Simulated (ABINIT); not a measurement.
AlCu:

```
Al Cu
1.0
     0.00000    2.25677    2.25677
     2.25677    0.00000    2.25677
     2.25677    2.25677    0.00000
Al Cu
1 1
Direct
  0.75000 0.75000 0.75000
  0.00000 0.00000 0.00000
```

The cell was built by a generator and needn't be a form met in nature.

```yaml
Program: ABINIT 10.8.3 (patched build)
Task: single point
Functional: PBE
Potentials_or_basis: JTH PAW PBE v2.0
Cutoff: 707 eV
k_mesh: 10 × 10 × 10
Occupations: fermi-dirac, width 0.05 eV
Spin: no spin polarisation
```

On this cell: pressure 115.5 GPa; largest force zero by symmetry; band gap on the k mesh none (metal or under the smearing width).

The same run follows on a disturbed copy (atoms moved at random, drawn with an rms of 0.05 Å):

```
CELL_PARAMETERS angstrom
0.00000 2.25677 2.25677
2.25677 0.00000 2.25677
2.25677 2.25677 0.00000
ATOMIC_POSITIONS crystal
Al 0.72959 0.74450 0.75913
Cu 0.99741 0.01303 0.99769
```

**Question.** What changes?

**Answer.** The energy (extrapolated to zero smearing) moves by +42.0 meV/atom; pressure 116.3 GPa; largest force 1.960 eV/Å; band gap on the k mesh none (metal or under the smearing width).

Forces on the atoms (eV/Å):
```
Al   0.279  0.222  1.928
Cu  -0.279 -0.222 -1.928
```

Stress tensor (GPa, compression positive):
```
117.24 -23.41  -3.82
-23.41 117.27  -4.31
 -3.82  -4.31 114.39
```

Caveats: the atomic spheres overlap; the pressure on the cell as given is tens of GPa (some runs); the cell as given lies far from equilibrium (some runs).

Cost: of two timed runs behind this (PBE single point; inputs of 2 atoms), the shorter took 31 s of wall time and the longer 5.6 min, on one thread of Arm Neoverse V1. Launch command: `abinit run.abi > log 2>&1`. The hosts were shared with other jobs.
